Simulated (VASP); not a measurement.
# MgS3 (Pm-3m) in VASP: a series of runs

The runs below take MgS3 through single point, relaxation of cell and atoms, with PBE.

All numbers are computed with VASP 6.6.1; they aren't measurements. Logs are shortened: lines on timing, memory, paths and dates and some standing lists are left out, and cuts for length are marked.

## Step 1: Starting point

The structure is cubic, space group Pm-3m (No. 221). The conventional cell has a = 4.109 Å, b = 4.109 Å, c = 4.109 Å, α = 90.00°, β = 90.00°, γ = 90.00°. Around Mg (site symmetry m-3m) lie 12 S at 2.91 Å. S (site symmetry 4/mmm) is surrounded by 4 Mg at 2.91 Å and 8 S at 2.91 Å.

The cell was built by a generator and needn't be a form met in nature.

## Step 2: Single point, PBE

File INCAR:

```
SYSTEM = MgS3
PREC = Accurate ; ENCUT = 520
EDIFF = 1E-6 ; ISMEAR = 0
SIGMA = 0.1 ; LREAL = .FALSE.
LASPH = .TRUE. ; NELM = 100
ALGO = Normal ; ISIF = 2
LWAVE = .FALSE. ; LCHARG = .TRUE.
GGA = PE ; LELF = .TRUE.
LVHAR = .TRUE. ; NBANDS = 18
```

File KPOINTS:

```
Automatic mesh
0
G
  12 12 12
  0 0 0
```

File POSCAR:

```
MgS3
1.0
    4.1091982147      0.0000000000      0.0000000000
    0.0000000000      4.1091982147      0.0000000000
    0.0000000000      0.0000000000      4.1091982147
Mg S
1 3
Direct
    0.0000000000      0.0000000000      0.0000000000
    0.0000000000      0.5000000000      0.5000000000
    0.5000000000      0.0000000000      0.5000000000
    0.5000000000      0.5000000000      0.0000000000
```

Potentials or basis: VASP PAW PBE potentials, release 64 (Mg, S).

The run is started by

```bash
$ cat potpaw_PBE.64/Mg/POTCAR potpaw_PBE.64/S/POTCAR > POTCAR
$ mpirun -np 1 vasp_std > vasp.out
```

OUTCAR:

```text
SYSTEM = MgS3
   PREC = Accurate
   ENCUT = 520
   EDIFF = 1E-6
   ISMEAR = 0
   LREAL = .FALSE.
   LASPH = .TRUE.
   NELM = 100
   ISIF = 2
   GGA = PE

 ion  position               nearest neighbor table
   1  0.000  0.000  0.000-   2 2.91   3 2.91   4 2.91   2 2.91   3 2.91   2 2.91   4 2.91   2 2.91
                             3 2.91   4 2.91   3 2.91   4 2.91
   2  0.000  0.500  0.500-   1 2.91   1 2.91   1 2.91   1 2.91
   3  0.500  0.000  0.500-   1 2.91   1 2.91   1 2.91   1 2.91
   4  0.500  0.500  0.000-   1 2.91   1 2.91   1 2.91   1 2.91

  LATTYP: Found a simple cubic cell.
 ALAT       =     4.1091982147

  Lattice vectors:

 A1 = (   4.1091982147,   0.0000000000,   0.0000000000)
 A2 = (   0.0000000000,   4.1091982147,   0.0000000000)
 A3 = (   0.0000000000,   0.0000000000,   4.1091982147)

Analysis of symmetry for initial positions (statically):
=====================================================================
 Subroutine PRICEL returns:
 Original cell was already a primitive cell.

 Routine SETGRP: Setting up the symmetry group for a
 simple cubic supercell.

 Subroutine GETGRP returns: Found 48 space group operations
 (whereof 48 operations were pure point group operations)
 out of a pool of 48 trial point group operations.

The static configuration has the point symmetry O_h .

Analysis of symmetry for dynamics (positions and initial velocities):
=====================================================================
 Subroutine PRICEL returns:
 Original cell was already a primitive cell.

 Routine SETGRP: Setting up the symmetry group for a
 simple cubic supercell.

 Subroutine GETGRP returns: Found 48 space group operations
 (whereof 48 operations were pure point group operations)
 out of a pool of 48 trial point group operations.

The dynamic configuration has the point symmetry O_h .

 Subroutine INISYM returns: Found 48 space group operations
 (whereof 48 operations are pure point group operations),
 and found     1 'primitive' translations

----------------------------------------------------------------------------------------

                                     Primitive cell

  volume of cell :      69.3859

  direct lattice vectors                    reciprocal lattice vectors
     4.109198215  0.000000000  0.000000000     0.243356477  0.000000000  0.000000000
     0.000000000  4.109198215  0.000000000     0.000000000  0.243356477  0.000000000
     0.000000000  0.000000000  4.109198215     0.000000000  0.000000000  0.243356477

  length of vectors
     4.109198215  4.109198215  4.109198215     0.243356477  0.243356477  0.243356477

  position of ions in fractional coordinates (direct lattice)
     0.000000000  0.000000000  0.000000000
     0.000000000  0.500000000  0.500000000
     0.500000000  0.000000000  0.500000000
     0.500000000  0.500000000  0.000000000

  ion indices of the primitive-cell ions
   primitive index   ion index
                 1           1
                 2           2
                 3           3
                 4           4

----------------------------------------------------------------------------------------

 KPOINTS: Automatic mesh

Automatic generation of k-mesh.
 Grid dimensions read from file:
 generate k-points for:   12   12   12

 Generating k-lattice:

  Cartesian coordinates                     Fractional coordinates (reciprocal lattice)
     0.020279706  0.000000000  0.000000000     0.083333333  0.000000000  0.000000000
     0.000000000  0.020279706  0.000000000     0.000000000  0.083333333  0.000000000
     0.000000000  0.000000000  0.020279706     0.000000000  0.000000000  0.083333333

  Length of vectors
     0.020279706  0.020279706  0.020279706

  Shift w.r.t. Gamma in fractional coordinates (k-lattice)
     0.000000000  0.000000000  0.000000000

 Subroutine IBZKPT returns following result:
 ===========================================

 Found     84 irreducible k-points:

 Following reciprocal coordinates:
            Coordinates               Weight
  0.000000  0.000000  0.000000      1.000000
  0.083333  0.000000  0.000000      6.000000
  0.166667  0.000000  0.000000      6.000000
  0.250000  0.000000  0.000000      6.000000
  0.333333  0.000000  0.000000      6.000000
  0.416667  0.000000  0.000000      6.000000
[... 16 lines left out ...]
  0.333333  0.333333  0.000000     12.000000
  0.416667  0.333333  0.000000     24.000000
 [... further k-points ...]
   k-points           NKPTS =     84   k-points in BZ     NKDIM =     84   number of bands    NBANDS=     18
   number of dos      NEDOS =    301   number of ions     NIONS =      4
   total plane-waves  NPLWV =  32768
   dimension x,y,z NGX =    32 NGY =   32 NGZ =   32
   dimension x,y,z NGXF=    64 NGYF=   64 NGZF=   64
   ions per type =               1   3
   NGX,Y,Z   is equivalent  to a cutoff of  12.95, 12.95, 12.95 a.u.
   NGXF,Y,Z  is equivalent  to a cutoff of  25.89, 25.89, 25.89 a.u.
 SYSTEM =  MgS3
   PREC   = accura    normal or accurate (medium, high low for compatibility)
   ISTART =      0    job   : 0-new  1-cont  2-samecut
   ICHARG =      2    charge: 1-file 2-atom 10-const
   ISPIN  =      1    spin polarized calculation?
   LNONCOLLINEAR =      F non collinear calculations
   LSORBIT =      F    spin-orbit coupling
   LASPH  =      T    aspherical Exc in radial PAW
   ENCUT  =  520.0 eV  38.22 Ry    6.18 a.u.   7.64  7.64  7.64*2*pi/ulx,y,z
   NELM   =    100;   NELMIN=  2; NELMDL= -5     # of ELM steps
   EDIFF  = 0.1E-05   stopping-criterion for ELM
   LREAL  =      F    real-space projection
   EDIFFG = 0.1E-04   stopping-criterion for IOM
   NSW    =      0    number of steps for IOM
   IBRION =     -1    ionic relax: 0-MD 1-quasi-New 2-CG
   NFREE  =      0    steps in history (QN), initial steepest desc. (CG)
   ISIF   =      2    stress and relaxation
   ISYM   =      2    0-nonsym 1-usesym 2-fastsym
   POTIM  = 0.5000    time-step for ionic-motion
   TEBEG  =    0.0;   TEEND  =   0.0 temperature during run
   PSTRESS=    0.0 pullay stress
   NELECT =      20.0000    total number of electrons
   NUPDOWN=      -1.0000    fix difference up-down
   EMIN   =  10.00;   EMAX   =-10.00  energy-range for DOS
   EFERMI =   0.00;   METHOD = LEGACY
   ISMEAR =     0;   SIGMA  =   0.10  broadening in eV -4-tet -1-fermi 0-gaus
[... 31 lines left out ...]

  energy without entropy =      -12.72370230  energy(sigma->0) =      -12.72989778

 E-fermi :   6.1001     XC(G=0): -10.2817

 val. band max:        6.0997776452   @ k =   0.3333   0.3333   0.1667
 cond. band min:       6.1009783052   @ k =   0.3333   0.2500   0.2500
 fundamental gap:      0.0012006600
 Fermi energy:         6.1001290886

 k-point     1 :       0.0000    0.0000    0.0000
  band No.  band energies     occupation
      1      -9.3943      2.00000
      2      -5.0875      2.00000
      3      -5.0875      2.00000
      4       0.6185      2.00000
      5       0.6185      2.00000
      6       0.6185      2.00000
[... 10 lines left out ...]
     17      12.1340      0.00000
     18      12.1340      0.00000

 k-point     2 :       0.0833    0.0000    0.0000
  band No.  band energies     occupation
      1      -9.3500      2.00000
      2      -5.2094      2.00000
      3      -5.0762      2.00000
      4       0.6633      2.00000
      5       0.6633      2.00000
      6       0.7100      2.00000
[... 10 lines left out ...]
     17      12.3284      0.00000
     18      12.3284      0.00000

 k-point     3 :       0.1667    0.0000    0.0000
  band No.  band energies     occupation
      1      -9.2185      2.00000
      2      -5.5394      2.00000
      3      -5.0451      2.00000
      4       0.7957      2.00000
      5       0.7957      2.00000
      6       0.9593      2.00000
[... 10 lines left out ...]
     17      12.7479      0.00000
     18      12.7479      0.00000

 k-point     4 :       0.2500    0.0000    0.0000
  band No.  band energies     occupation
      1      -9.0060      2.00000
      2      -5.9972      2.00000
      3      -5.0016      2.00000
      4       1.0087      2.00000
      5       1.0087      2.00000
      6       1.3137      2.00000
[... 10 lines left out ...]
     17      13.0203      0.00000
     18      13.2082      0.00000

 k-point     5 :       0.3333    0.0000    0.0000
  band No.  band energies     occupation
      1      -8.7280      2.00000
      2      -6.4975      2.00000
      3      -4.9569      2.00000
      4       1.2841      2.00000
      5       1.2841      2.00000
      6       1.7202      2.00000
[... 10 lines left out ...]
     17      13.0111      0.00000
     18      14.3102      0.00000

 k-point     6 :       0.4167    0.0000    0.0000
  band No.  band energies     occupation
      1      -8.4294      2.00000
      2      -6.9469      2.00000
      3      -4.9234      2.00000
      4       1.5700      2.00000
      5       1.5700      2.00000
      6       2.1047      2.00000
[... 10 lines left out ...]
     17      13.4611      0.00000
     18      14.7205      0.00000

 k-point     7 :       0.5000    0.0000    0.0000
  band No.  band energies     occupation
      1      -8.2668      2.00000
      2      -7.1625      2.00000
      3      -4.9110      2.00000
      4       1.7161      2.00000
      5       1.7161      2.00000
      6       2.2901      2.00000
[... 10 lines left out ...]
     17      13.7740      0.00000
     18      14.6163      0.00000

 k-point     8 :       0.0833    0.0833    0.0000
  band No.  band energies     occupation
      1      -9.3057      2.00000
      2      -5.2575      2.00000
      3      -5.1333      2.00000
      4       0.5761      2.00000
      5       0.7081      2.00000
      6       0.9300      2.00000
[... 10 lines left out ...]
     17      12.4761      0.00000
     18      12.5052      0.00000
[... 229 lines left out ...]
     17      13.0015      0.00000
     18      14.7873      0.00000

 k-point    20 :       0.3333    0.2500    0.0000
  band No.  band energies     occupation
      1      -8.3548      2.00000
      2      -6.4149      2.00000
      3      -5.5760      2.00000
      4       0.4193      2.00000
      5       1.6888      2.00000
      6       1.9394      2.00000
[... 10 lines left out ...]
     17      13.7336      0.00000
     18      15.3204      0.00000

 k-point    21 :       0.4167    0.2500    0.0000
  band No.  band energies     occupation
      1      -8.0572      2.00000
      2      -6.7916      2.00000
      3      -5.5643      2.00000
      4       0.4280      2.00000
      5       1.6865      2.00000
      6       1.9929      2.00000
[... 10 lines left out ...]
     17      14.6829      0.00000
     18      15.5725      0.00000

 k-point    22 :       0.5000    0.2500    0.0000
  band No.  band energies     occupation
      1      -7.8880      2.00000
      2      -6.9941      2.00000
      3      -5.5541      2.00000
      4       0.4326      2.00000
      5       1.6080      2.00000
      6       2.1578      2.00000
[... 10 lines left out ...]
     17      15.3198      0.00000
     18      15.6688      0.00000

 k-point    23 :       0.3333    0.3333    0.0000
  band No.  band energies     occupation
      1      -8.0848      2.00000
      2      -6.4786      2.00000
      3      -5.8508      2.00000
      4       0.1633      2.00000
      5       1.7367      2.00000
      6       1.9824      2.00000
[... 10 lines left out ...]
     17      13.8393      0.00000
     18      16.4461      0.00000

 k-point    24 :       0.4167    0.3333    0.0000
  band No.  band energies     occupation
      1      -7.7842      2.00000
      2      -6.7194      2.00000
      3      -5.9542      2.00000
      4      -0.0311      2.00000
      5       1.6926      2.00000
      6       2.3070      2.00000
[... 10 lines left out ...]
     17      14.5617      0.00000
     18      16.6437      0.00000

 [... further k-points ...]

------------------------ aborting loop because EDIFF is reached ----------------------------------------

  FORCE on cell =-STRESS in cart. coord.  units (eV):
  Direction    XX          YY          ZZ          XY          YZ          ZX
  --------------------------------------------------------------------------------------
  -------------------------------------------------------------------------------------
  Total       -0.0983214     -0.0983214     -0.0983214      0.0000000     -0.0000000      0.0000000
  in kB       -2.2703212     -2.2703212     -2.2703212      0.0000000     -0.0000000      0.0000000
  external PRESSURE =      -2.2703212 kB  Pullay stress =       0.0000000 kB

 VOLUME and BASIS-vectors are now :
 -----------------------------------------------------------------------------
  energy-cutoff  :      520.00
  volume of cell :       69.39
      direct lattice vectors                 reciprocal lattice vectors
     4.109198215  0.000000000  0.000000000     0.243356477  0.000000000  0.000000000
     0.000000000  4.109198215  0.000000000     0.000000000  0.243356477  0.000000000
     0.000000000  0.000000000  4.109198215     0.000000000  0.000000000  0.243356477

 POSITION                                       TOTAL-FORCE (eV/Angst)
 -----------------------------------------------------------------------------------
      0.00000      0.00000      0.00000         0.000000      0.000000      0.000000
      0.00000      2.05460      2.05460         0.000000      0.000000      0.000000
      2.05460      0.00000      2.05460         0.000000      0.000000      0.000000
      2.05460      2.05460      0.00000         0.000000      0.000000      0.000000
 -----------------------------------------------------------------------------------
    total drift:                                0.000000     -0.000000     -0.000000

  FREE ENERGIE OF THE ION-ELECTRON SYSTEM (eV)
  ---------------------------------------------------
  free  energy   TOTEN  =       -12.7360932556 eV

  energy  without entropy=      -12.7237022976  energy(sigma->0) =      -12.72989778
```

It took 56 s on 1 thread of AMD EPYC 7R13 (Zen 3), shared host; peak memory 0.2 GiB.

Results:

| Item | Value |
| --- | --- |
| Free energy | -12.7361 eV |
| Pressure | -0.2 GPa |
| Band gap on the k mesh | none (metal or under the smearing width) |

Levels at points of the mesh, in eV from the Fermi level:
| k point | band 6 | band 7 | band 8 | band 9 | band 10 | band 11 | band 12 | band 13 | band 14 | band 15 |
| --- | --- | --- | --- | --- | --- | --- | --- | --- | --- | --- |
| (0.00, 0.00, 0.00) | -5.48 | -1.17 | -1.17 | -1.17 | 0.04 | 0.86 | 0.86 | 0.86 | 5.22 | 5.22 |
| (0.50, 0.00, 0.00) | -3.81 | -3.01 | -3.01 | -2.62 | -2.04 | 0.34 | 0.34 | 3.87 | 4.57 | 6.73 |
| (0.50, 0.50, 0.00) | -2.88 | -2.88 | -2.70 | -2.70 | -2.64 | 1.18 | 1.21 | 3.40 | 3.80 | 7.44 |
| (0.50, 0.50, 0.50) | -6.10 | -6.10 | -0.78 | 1.30 | 1.30 | 1.30 | 1.37 | 1.37 | 9.06 | 9.06 |

## Step 3: Relaxation of cell and atoms, PBE

File INCAR:

```
ALGO = Fast
EDIFF = 1E-7
EDIFFG = -0.01
ENCUT = 600
GGA = PE
IBRION = 2
ISIF = 3
ISMEAR = 0
LASPH = T
LCHARG = F
LREAL = F
LWAVE = F
NELM = 100
NSW = 100
PREC = Accurate
SIGMA = 0.1
```

File KPOINTS:

```
k-points
0
Gamma
  12 12 12
```

POSCAR is that of step 2.

Potentials or basis: VASP PAW PBE potentials, release 64 (Mg, S).

The run is started by

```bash
$ cat potpaw_PBE.64/Mg/POTCAR potpaw_PBE.64/S/POTCAR > POTCAR
$ mpirun -np 1 vasp_std > vasp.out
```

Run time: 2.2 min. Hardware: 1 thread of AMD EPYC 7R13 (Zen 3), shared host; peak memory 0.24 GiB.

Results (log left out):

```
Free energy                            : -12.7366 eV
Relaxed volume                         : 17.29 Å³/atom
Relaxed cell                           : a = 4.105 Å, b = 4.105 Å, c = 4.105 Å, α = 90.00°, β = 90.00°, γ = 90.00°
Space group after relaxing (to 0.05 Å) : Pm-3m (No. 221)
Energy gained by relaxing              : 0.0 meV/atom
Ionic steps                            : 2
Pressure after relaxing                : 0.0 GPa
Band gap on the k mesh                 : none (metal or under the smearing width)
```

Step by step:
```tsv
step	energy change (eV)	largest force (eV/Å)	pressure (GPa)	volume (Å³)
1	0.0000	0.0000	-0.19	69.39
2	-0.0001	0.0000	0.01	69.18
```

Final structure:
```xyz
4
Lattice="4.1051 0.0000 0.0000 0.0000 4.1051 0.0000 0.0000 0.0000 4.1051" Properties=species:S:1:pos:R:3 pbc="T T T"
Mg    0.0000    0.0000    0.0000
S     0.0000    2.0526    2.0526
S     2.0526    0.0000    2.0526
S     2.0526    2.0526    0.0000
```

Levels at points of the mesh, in eV from the Fermi level:
```csv
k point,band 6,band 7,band 8,band 9,band 10,band 11,band 12,band 13,band 14
"(0.00, 0.00, 0.00)",-5.50,-1.17,-1.17,-1.17,0.04,0.86,0.86,0.86,5.22
"(0.50, 0.00, 0.00)",-3.81,-3.02,-3.02,-2.63,-2.05,0.35,0.35,3.87,4.58
"(0.50, 0.50, 0.00)",-2.89,-2.89,-2.71,-2.71,-2.65,1.19,1.22,3.41,3.80
"(0.50, 0.50, 0.50)",-6.12,-6.12,-0.78,1.31,1.31,1.31,1.38,1.38,9.07
```

## Step 4: Single point, PBE

This run uses another cell than the first one, of 18.53 Å³/atom, 1.068 times its volume.

File INCAR:

```
SYSTEM = MgS3
ALGO     = Fast           ! electronic algorithm
EDIFF    = 1E-6           ! SCF threshold, eV
ENCUT    = 520            ! plane-wave cutoff, eV
GGA      = PE             ! functional
ISIF     = 2              ! what is computed and relaxed
ISMEAR   = 0              ! smearing method
LASPH    = .TRUE.         ! aspherical terms in the spheres
LCHARG   = .TRUE.         ! write CHGCAR
LELF     = .TRUE.         ! ELF
LREAL    = .FALSE.        ! projectors in reciprocal space
LVHAR    = .TRUE.       
LWAVE    = .FALSE.        ! write WAVECAR
NBANDS   = 18             ! bands
NELM     = 100            ! most SCF steps
PREC     = Accurate       ! precision mode
SIGMA    = 0.1            ! smearing width, eV
```

File KPOINTS:

```
k-points
0
G
  4 4 4
  0 0 0
```

File POSCAR:

```
MgS3
1.0
    4.2003700962      0.0000000000      0.0000000000
    0.0000000000      4.2003700962      0.0000000000
    0.0000000000      0.0000000000      4.2003700962
Mg S
1 3
Direct
    0.0000000000      0.0000000000      0.0000000000
    0.0000000000      0.5000000000      0.5000000000
    0.5000000000      0.0000000000      0.5000000000
    0.5000000000      0.5000000000      0.0000000000
```

The run is started by

```bash
$ cat potpaw_PBE.64/Mg/POTCAR potpaw_PBE.64/S/POTCAR > POTCAR
$ mpirun -np 1 vasp_std > vasp.out
```

Run time: 11 s. Hardware: 1 thread of AMD EPYC 7R13 (Zen 3), shared host; peak memory 0.14 GiB.

It converged, with:

```yaml
Free_energy: -12.5795 eV
Pressure: -3.6 GPa
Band_gap_on_the_k_mesh: none (metal or under the smearing width)
```

Levels at points of the mesh, in eV from the Fermi level:
```tsv
k point	band 8	band 9	band 10	band 11	band 12	band 13
(0.00, 0.00, 0.00)	-0.99	-0.99	0.20	0.87	0.87	0.87
(0.50, 0.00, 0.00)	-2.66	-2.27	-1.79	0.40	0.40	3.90
(0.50, 0.50, 0.00)	-2.37	-2.37	-2.29	1.14	1.19	3.31
(0.50, 0.50, 0.50)	-0.54	1.24	1.24	1.24	1.32	1.32
```

Caveat: the k mesh is coarse (spacing up to 0.37 Å⁻¹), so the values aren't converged.

## Step 5: Summary

```csv
task,cell,k mesh,cutoff (eV),mesh quality,gap on the mesh (eV),pressure (GPa)
single point,"Pm-3m, 17.35 Å³/atom",12 × 12 × 12,520,not flagged,none,-0.2
relaxation of cell and atoms,relaxed,12 × 12 × 12,600,not flagged,none,0.0
single point,"Pm-3m, 18.53 Å³/atom",4 × 4 × 4,520,coarse,none,-3.6
```

Alike in all rows: level PBE; potentials or basis VASP PAW PBE potentials, release 64 (Mg, S); no spin polarisation; smearing gaussian 0.1 eV.

Caveats: some runs use coarse meshes.

Absolute energies hang on the potentials; compare differences alone.
